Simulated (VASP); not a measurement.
GeSe (strained rocksalt), PBE single-point calculation: VASP's output and the unnamed code's

POSCAR

```
Ge Se
 1.0000000000000000
    -0.0352793865000000    2.8037200846000001    2.8037200846000001
     2.8037200846000001   -0.0352793865000000    2.8037200846000001
     2.8037200846000001    2.8037200846000001   -0.0352793865000000
 Ge  Se
   1   1
Cartesian
  0.0000000000000000  0.0000000000000000  0.0000000000000000
  2.7860803913499996  2.7860803913499996  2.7860803913499996
```

VASP ran with the recommended PBE PAW datasets (20 valence electrons in the cell).

From OUTCAR

```
k-points           NKPTS =     65   k-points in BZ     NKDIM =     65   number of bands    NBANDS=     17

   NELECT =      20.0000    total number of electrons

   dimension x,y,z NGX =    30 NGY =   30 NGZ =   30
   dimension x,y,z NGXF=    60 NGYF=   60 NGZF=   60

  energy-cutoff  :      520.00
  volume of cell :       44.91
      direct lattice vectors                 reciprocal lattice vectors
    -0.035279387  2.803720085  2.803720085    -0.175003314  0.177233454  0.177233454
     2.803720085 -0.035279387  2.803720085     0.177233454 -0.175003314  0.177233454
     2.803720085  2.803720085 -0.035279387     0.177233454  0.177233454 -0.175003314

 k-points in reciprocal lattice and weights: KPOINTS created by Atomic Simulation Env
   0.00000000  0.00000000  0.00000000       0.002
   0.12500000  0.00000000  0.00000000       0.012
   0.25000000  0.00000000  0.00000000       0.012
   0.37500000  0.00000000  0.00000000       0.012
   0.50000000  0.00000000  0.00000000       0.006
   0.12500000  0.12500000  0.00000000       0.012
   0.25000000  0.12500000 -0.00000000       0.023
   0.37500000  0.12500000  0.00000000       0.023
   ...

 E-fermi :   5.1738

 k-point     1 :       0.0000    0.0000    0.0000
  band No.  band energies     occupation
      1     -20.0566      2.00000
      2     -20.0566      2.00000
      3     -20.0543      2.00000
      4     -20.0543      2.00000
      5     -20.0538      2.00000
      6      -9.7071      2.00000
      7      -0.4516      2.00000
      8       2.7531      2.00000
      9       2.7531      2.00000
     10       2.9464      2.00000
     11       9.0880      0.00000
     12       9.1601      0.00000
     13       9.1601      0.00000
     14      11.0238      0.00000
     15      11.0238      0.00000
     16      11.3136      0.00000
     17      13.4717      0.00000

 k-point     2 :       0.1250    0.0000    0.0000
  band No.  band energies     occupation
      1     -20.0570      2.00000
      2     -20.0569      2.00000
      3     -20.0541      2.00000
      4     -20.0538      2.00000
      5     -20.0533      2.00000
      6      -9.5573      2.00000
      7      -1.1719      2.00000
      8       2.7699      2.00000
      9       2.9273      2.00000
     10       3.2518      2.00000
     11       8.3271      0.00000
     12       8.3740      0.00000
     13       8.4286      0.00000
     14      11.0991      0.00000
     15      11.4245      0.00000
     16      11.6926      0.00000
     17      14.6028      0.00000

 k-point     3 :       0.2500    0.0000    0.0000
  band No.  band energies     occupation
      1     -20.0580      2.00000
      2     -20.0577      2.00000
      3     -20.0537      2.00000
      4     -20.0522      2.00000
      5     -20.0518      2.00000
      6      -9.1385      2.00000
      7      -2.5472      2.00000
      8       2.8399      2.00000
      9       2.9706      2.00000
     10       3.9771      2.00000
     11       7.0797      0.00000
     12       7.1024      0.00000
     13       7.2000      0.00000
     14      11.6325      0.00000
     15      12.5386      0.00000
     16      12.8365      0.00000
     17      16.9938      0.00000

 k-point     4 :       0.3750    0.0000    0.0000
  band No.  band energies     occupation
      1     -20.0591      2.00000
      2     -20.0586      2.00000
      3     -20.0534      2.00000
      4     -20.0507      2.00000
      5     -20.0501      2.00000
      6      -8.5854      2.00000
      7      -3.8101      2.00000
      8       2.9687      2.00000
      9       3.0618      2.00000
     10       4.5807      2.00000
     11       6.0291      0.00000
     12       6.1198      0.00000
     13       6.2140      0.00000
     14      12.9715      0.00000
     15      14.2766      0.00000
     16      14.6189      0.00000
     17      17.3120      0.00000

 k-point     5 :       0.5000    0.0000    0.0000
  band No.  band energies     occupation
      1     -20.0595      2.00000
      2     -20.0590      2.00000
      3     -20.0533      2.00000
      4     -20.0500      2.00000
      5     -20.0494      2.00000
      6      -8.2801      2.00000
      7      -4.3700      2.00000
      8       3.0497      2.00000
      9       3.1229      2.00000
     10       5.1597      1.33832
     11       5.2651      0.02061
     12       5.7380      0.00000
     13       5.8361      0.00000
     14      14.4284      0.00000
     15      15.7671      0.00000
     16      16.2875      0.00000
     17      16.7223      0.00000

 ...

  Total        0.1875861      0.1875861      0.1875861      0.0871860      0.0871860      0.0871860
  in kB        6.6920144      6.6920144      6.6920144      3.1103071      3.1103071      3.1103071
  external PRESSURE =       6.6920144 kB  Pullay stress =       0.0000000 kB

 POSITION                                       TOTAL-FORCE (eV/Angst)
 -----------------------------------------------------------------------------------
      0.00000      0.00000      0.00000        -0.000000     -0.000000      0.000000
      2.78608      2.78608      2.78608         0.000000      0.000000     -0.000000
 -----------------------------------------------------------------------------------
    total drift:                               -0.000000      0.000000      0.000000

  FREE ENERGIE OF THE ION-ELECTRON SYSTEM (eV)
  ---------------------------------------------------
  free  energy   TOTEN  =        -8.4445695373 eV

  energy  without entropy=       -8.4443943781  energy(sigma->0) =       -8.44448196
```

The two codes use different PAW datasets and cutoffs. VASP's cell holds 20 valence electrons and the unnamed code's 30. The unnamed code's stress includes a Pulay correction; VASP's doesn't.

Problem. What does the unnamed code give for the same cell and level of theory?

Solution. gap between bands v and c -0.14 eV (bands overlap: a metal); least direct gap 0.00 eV; pressure 0.6 GPa.

The unnamed code printed

```
SCF 1 converged in 7 iterations: F = -9764.487992 eV  dr2 = 2.29e-9
  greatest PAW one-centre occupation: 1.000 electrons in one spin orbital (limit 2), on the Se atom at site 1 (counted from 0), in its partial waves of l = 2
NSCF: frozen V_eff on 8 k-points
SCF converged after 7 iterations
Free energy (F): -9764.487992 eV
Harris-Foulkes:  -9764.487992 eV  (|F-HF|=5.65e-9)
Internal energy: -9764.487817 eV  (E = F + TS)
E sigma→0 (E₀):  -9764.487905 eV
Entropy (-TS):   -0.000176 eV (-0.088 meV/atom)
Fermi energy:    9.549139 eV
--- Per-component energies (eV) ---
  E_band       = -509.501634
  E_kinetic    = 227.076251
  E_local      = -4565.392134  (includes V_loc(G=0)·N_el)
  E_nonlocal   = -182.206672
  E_hartree    = 2128.291286
  E_xc         = -179.457948
  E_vxc        = -162.115545  (∫ρ·V_xc dr)
  E_paw        = -3925.440725  (= ΣΔE_a)
  E_vpaw       = -83.449449  (= ΣTr[D̂ρ^β])
  E_aug_tail   = -0.000211  (compensation charges beyond the density's cutoff)
  E_ewald      = -3267.357664
  E_smearing   = -0.000176  (= −TS)
  E_closure    = 0.000000  (closes the sum)
  Σ components = -9764.487992   (vs F -9764.487992, Δ=0.00e0)
--- Forces (eV/Å), atoms counted from 1 ---
  atom   1  Ge    -0.00000000     0.00000000    -0.00000000
  atom   2  Se     0.00000000    -0.00000000    -0.00000000
  max |Σ_I F_I| component: 5.09e-31 eV/Å
--- Stress (GPa, compression-positive) ---
        0.621995       0.310537       0.310537
        0.310537       0.621995       0.310537
        0.310537       0.310537       0.621995
  P = ⅓ Tr σ = 0.6220 GPa (6.220 kbar)
--- Band table (eV; the first three rows and the last of 65) ---
  k-point 0: bands = ["-38.5560", "-38.5560", "-38.5517", "-38.5517", "-38.5492", "-15.6843", "-15.6843", "-15.6828", "-15.6828", "-15.6822", "-5.3341", "3.9214", "7.1265", "7.1265", "7.3199", "13.4637", "13.5355", "13.5355", "15.4009"]
  k-point 1: bands = ["-38.5560", "-38.5560", "-38.5517", "-38.5517", "-38.5492", "-15.6847", "-15.6845", "-15.6826", "-15.6822", "-15.6817", "-5.1844", "3.2016", "7.1434", "7.3008", "7.6253", "12.7031", "12.7500", "12.8041", "15.4753"]
  k-point 2: bands = ["-38.5560", "-38.5559", "-38.5517", "-38.5516", "-38.5491", "-15.6858", "-15.6855", "-15.6822", "-15.6807", "-15.6802", "-4.7659", "1.8272", "7.2135", "7.3442", "8.3509", "11.4558", "11.4790", "11.5757", "16.0076"]
  k-point 64: bands = ["-38.5561", "-38.5561", "-38.5514", "-38.5514", "-38.5491", "-15.6873", "-15.6873", "-15.6815", "-15.6778", "-15.6778", "-3.8593", "0.0961", "7.3631", "7.3631", "9.3982", "9.4829", "10.0263", "10.0263", "18.8956"]
```

Cost: the PBE single point behind this (2 atoms in its input) needed 50 s on one MPI rank of Intel Xeon Platinum 8488C. The command was `mpirun -np 1 vasp_std`. The host was shared, so the time is rough.
